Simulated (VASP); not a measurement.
MgSe, 4 atoms in the cell. Symmetry: P6_3mc, No. 186, hexagonal system. The conventional cell has a = 4.253 Å, b = 4.253 Å, c = 6.871 Å, α = 90.00°, β = 90.00°, γ = 120.00°. Mg (site symmetry 3m) has 4 Se at 2.59 to 2.60 Å as nearest neighbours. Se (site symmetry 3m) has 4 Mg at 2.59 to 2.60 Å as nearest neighbours. The cell was built by a generator and needn't be a form met in nature.

- Program: VASP 6.6.1
- Task: relaxation of cell and atoms
- Functional: PBE
- Potentials or basis: VASP PAW PBE potentials, release 64 (Mg, Se)
- Cutoff: 520 eV
- k mesh: 7 × 7 × 4
- Occupations: gaussian, width 0.03 eV
- Spin: no spin polarisation
- Further INCAR settings: ALGO = Normal; EDIFF = 1e-07; IBRION = 2; POTIM = 0.3; EDIFFG = -0.005; NSW = 60; ISIF = 3

Potentials or basis: VASP PAW PBE potentials, release 64 (Mg, Se).

Command:

```sh
$ cat potpaw_PBE.64/Mg/POTCAR potpaw_PBE.64/Se/POTCAR > POTCAR
$ mpirun -np 1 vasp_std > vasp.out
```

Hardware: 1 thread of AMD EPYC 9R45 96-Core Processor (Zen 5), with other jobs on the host.

Q: Estimate the wall time of this run.

A: Wall time 34 s on 1 thread of AMD EPYC 9R45 96-Core Processor (Zen 5), with other jobs on the host, peak memory 0.21 GiB. Counts: scf iterations 24, k points 24, ion steps 3.
